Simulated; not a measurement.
Bi2SO2 on the sites of the oxychalcogenide structure (relaxed group I4/mmm) at its r2SCAN+rVV10 geometry, run at 3 levels of theory. No magnetic order and no zero-point or thermal motion; the cell was built from a prototype and may be hypothetical.

The PBE+SOC input:
```yaml
crystal:
  lattice:
    - [-1.9122886325, 1.9122886325, 5.9737072016]
    - [1.9122886325, -1.9122886325, 5.9737072016]
    - [1.9122886325, 1.9122886325, -5.9737072016]
  atoms:
    - { symbol: Bi, position: [0.3566679845, 0.3566679845, 0.0] }
    - { symbol: Bi, position: [0.6433320155, 0.6433320155, 0.0] }
    - { symbol: S, position: [0.0, 0.0, 0.0] }
    - { symbol: O, position: [0.25, 0.75, 0.5] }
    - { symbol: O, position: [0.75, 0.25, 0.5] }
kpoints:
  mp_grid: { grid: [10, 10, 10] }
  band_path:
    path:
      - [0.0, 0.0, 0.0]
      - [0.0, 0.0, 0.5]
      - [0.25, 0.25, 0.25]
      - [0.0, 0.5, 0.0]
      - [0.5, 0.5, -0.5]
      - [0.2756188146, 0.7243811854, -0.2756188146]
      - [-0.2756188146, 0.2756188146, 0.2756188146]
      - [-0.0512376293, 0.0512376293, 0.5]
      - [0.5, 0.5, -0.0512376293]
      - [0.234375, -0.234375, -0.119792]
    npoints: 1
hamiltonian:
  xc: pbe
scf:
  occupations: { method: fermi_dirac, width: 0.02 }
  n_extra_bands: 10
magnetization:
  noncollinear: true
  spin_orbit: true
output:
  forces: true
  stress: true
  eigenvalues: true
```

Main results, then, where recorded, the levels near the gap in eV from the Fermi energy (columns number the bands from 0), one row a point of the path (Γ, X, P, N, M, S, S₀, R, G, (0.234, -0.234, -0.120)):
```
Crystal: 5 atoms, lattice volume = 87.380 Å³
Symmetry: 16 space group operations + 16 with time reversal
Magnetic group: BNS 139.532 (UNI 1192)
```
```
Basis set: ecut = 420 eV, 1703 PW (Γ), FFT grids on a1+a3, a2+a3, a3
Bands: 58, of which v1, the nominal top of the filled ones, is band 48 counted from 1 (47 counted from 0)
k-points: 102 of 1000
Free energy (F): -26912.623219 eV
Fermi energy:    10.766150 eV
--- Forces (eV/Å), atoms counted from 1 ---
  atom   1  Bi      0.00000      0.00000      0.56630
  atom   2  Bi      0.00000      0.00000    -0.56630
  atom   3  S       0.00000      0.00000      0.00000
  atom   4  O       0.00000      0.00000      0.00000
  atom   5  O       0.00000      0.00000      0.00000
--- Stress (GPa, compression-positive) ---
        5.154143       0.000000       0.000000
        0.000000       5.154143       0.000000
        0.000000       0.000000       4.983996
  P = ⅓ Tr σ = 5.0974 GPa (50.974 kbar)
```
```tsv
band_42	band_43	band_44	band_45	band_46	band_47	band_48	band_49	band_50	band_51	band_52	band_53
-1.386	-1.386	-1.185	-1.185	-1.130	-1.130	0.281	0.281	2.895	2.895	4.535	4.535
-1.962	-1.962	-1.960	-1.960	-1.135	-1.135	0.754	0.754	3.268	3.268	3.480	3.480
-1.962	-1.962	-1.962	-1.962	-1.244	-1.244	1.410	1.410	2.238	2.238	3.637	3.637
-1.384	-1.384	-0.469	-0.469	-0.351	-0.351	2.058	2.058	3.123	3.123	3.683	3.683
-1.022	-1.022	-0.868	-0.868	-0.673	-0.673	0.677	0.677	2.826	2.826	2.970	2.970
-1.352	-1.352	-0.466	-0.466	-0.345	-0.345	2.153	2.153	3.032	3.032	3.833	3.833
-1.352	-1.352	-0.466	-0.466	-0.345	-0.345	2.153	2.153	3.032	3.032	3.833	3.833
-2.031	-2.031	-1.973	-1.973	-1.330	-1.330	1.029	1.029	3.260	3.260	3.542	3.542
-2.031	-2.031	-1.973	-1.973	-1.330	-1.330	1.029	1.029	3.260	3.260	3.542	3.542
-1.298	-1.298	-1.115	-1.115	-0.360	-0.360	1.671	1.671	2.757	2.757	3.771	3.771
```

PBE+SOC gives an indirect gap of 0.63 eV, from S to Γ; the least direct gap is 1.35 eV at M.

Question: Another run on the same cell gave
```
Basis set: ecut = 420 eV, 1703 PW (Γ), FFT grids on a1+a3, a2+a3, a3
Bands: 29, of which v1, the nominal top of the filled ones, is band 24 counted from 1 (23 counted from 0)
k-points: 30 of 216
hybrid outer 1: dexx = +2.092e-2 eV, tail = 7.27e-5 eV
hybrid outer 2: dexx = +1.747e-6 eV, tail = 2.12e-8 eV, Δε = 3.08e-3 eV, ΔF = 1.03e-2 eV/Å
hybrid outer 3: dexx = +4.135e-10 eV, tail = 3.34e-10 eV, Δε = 3.22e-5 eV, ΔF = 1.42e-4 eV/Å
Free energy (F): -26836.885657 eV
Fermi energy:    9.948914 eV
--- Forces (eV/Å), atoms counted from 1 ---
  atom   1  Bi      0.00000      0.00000    -0.17535
  atom   2  Bi      0.00000      0.00000      0.17535
  atom   3  S       0.00000      0.00000      0.00000
  atom   4  O       0.00000      0.00000      0.00000
  atom   5  O       0.00000      0.00000      0.00000
--- Stress (GPa, compression-positive) ---
       -0.431948       0.000000       0.000000
        0.000000      -0.431948       0.000000
        0.000000       0.000000      -0.051525
  P = ⅓ Tr σ = -0.3051 GPa (-3.051 kbar)
```
```tsv
band_21	band_22	band_23	band_24	band_25	band_26
-1.058	-1.058	-0.813	1.545	5.668	6.014
-2.092	-2.048	-0.916	2.058	4.616	4.978
-2.092	-2.092	-1.030	3.127	3.127	4.716
-1.234	-0.159	0.000	3.678	4.809	5.254
-0.687	-0.687	-0.326	2.317	4.353	4.353
-1.190	-0.158	0.008	3.743	4.974	5.325
-1.190	-0.158	0.008	3.743	4.974	5.325
-2.107	-1.995	-1.100	2.361	4.596	4.976
-2.107	-1.995	-1.100	2.361	4.596	4.976
-1.085	-0.909	-0.019	3.199	4.582	4.937
```
Which level of theory and mesh gave it?

Answer: It is HSE06, judged by the exchange loop and the size of the gap (a near hybrid could fit too), on 6×6×6; the blocks that differ from the first input, but for the band path:
```yaml
kpoints:
  mp_grid: { grid: [6, 6, 6] }
hamiltonian:
  xc: hse06
scf:
  occupations: { method: fixed }
  n_extra_bands: 5
```
(magnetization left out)
The HSE06 gap is indirect, 1.54 eV (S to Γ), below the direct gap of 2.36 eV at Γ. The mean stress, -0.3 GPa, is small, and the program warns that its thresholds are loose for a hybrid's stress.

Question: In the first input these blocks are replaced (the band path and keys that only write files left aside):
```yaml
kpoints:
  mp_grid: { grid: [6, 6, 6] }
hamiltonian:
  xc: pbe0
scf:
  occupations: { method: fixed }
  n_extra_bands: 5
```
(magnetization left out)
What comes out?

Answer:
```
Basis set: ecut = 420 eV, 1703 PW (Γ), FFT grids on a1−a2, a2, a1+a3
Bands: 29, of which v1, the nominal top of the filled ones, is band 24 counted from 1 (23 counted from 0)
k-points: 30 of 216
Exchange kernel: α = 0.2500, full range, Wigner–Seitz truncation, v(0) = 23807.5000 eV·Å³, q-mesh 6×6×6
hybrid outer 1: dexx = +3.155e-2 eV, tail = 8.45e-5 eV
hybrid outer 2: dexx = +2.742e-6 eV, tail = 2.60e-8 eV, Δε = 3.15e-3 eV, ΔF = 1.12e-2 eV/Å
hybrid outer 3: dexx = +5.853e-10 eV, tail = 4.98e-10 eV, Δε = 4.33e-5 eV, ΔF = 1.58e-4 eV/Å
Free energy (F): -26831.070498 eV
Fermi energy:    9.616364 eV
--- Forces (eV/Å), atoms counted from 1 ---
  atom   1  Bi      0.00000      0.00000    -0.18905
  atom   2  Bi      0.00000      0.00000      0.18905
  atom   3  S       0.00000      0.00000      0.00000
  atom   4  O       0.00000      0.00000      0.00000
  atom   5  O       0.00000      0.00000      0.00000
--- Stress (GPa, compression-positive) ---
       -0.463577       0.000000       0.000000
        0.000000      -0.463577       0.000000
        0.000000       0.000000      -0.077295
  P = ⅓ Tr σ = -0.3348 GPa (-3.348 kbar)
```
```tsv
band_21	band_22	band_23	band_24	band_25	band_26
-1.084	-1.084	-0.837	2.178	6.374	6.730
-2.146	-2.086	-0.934	2.703	5.311	5.683
-2.148	-2.147	-1.054	3.799	3.799	5.415
-1.274	-0.169	0.000	4.341	5.489	5.965
-0.706	-0.706	-0.322	2.968	5.031	5.031
-1.227	-0.168	0.008	4.407	5.656	6.037
-1.227	-0.168	0.008	4.407	5.656	6.037
-2.162	-2.034	-1.123	3.014	5.291	5.680
-2.162	-2.034	-1.123	3.014	5.291	5.680
-1.118	-0.937	-0.016	3.855	5.278	5.626
```
The PBE0 gap is indirect, 2.17 eV (S to Γ), below the direct gap of 3.02 eV at Γ. The mean stress, -0.3 GPa, is small, and the program warns that its thresholds are loose for a hybrid's stress.

Small level splittings and stresses of the hybrids carry the error of their coarser meshes.

Totals of different functionals, or with and without spin-orbit coupling, can't be compared.

Only the levels marked +SOC include spin-orbit coupling.

Timing: 6 timed runs behind this (inputs of 5 atoms) took 6.7 to 80 s of wall time each (median 45 s), on 2 threads of AMD EPYC 7R13 (Zen 3), plus one NVIDIA H100 GPU for 3 of the runs. For example: PBE band structure, 6.7 s on 2 threads; r2SCAN+rVV10 relaxation, 59 s on 2 threads; PBE0 single point, 77 s on one NVIDIA H100 GPU, with 2 threads; HSE06 single point, 80 s on one NVIDIA H100 GPU, with 2 threads. Each time covers all that its run computed. The hosts were shared, and the program was a development build.
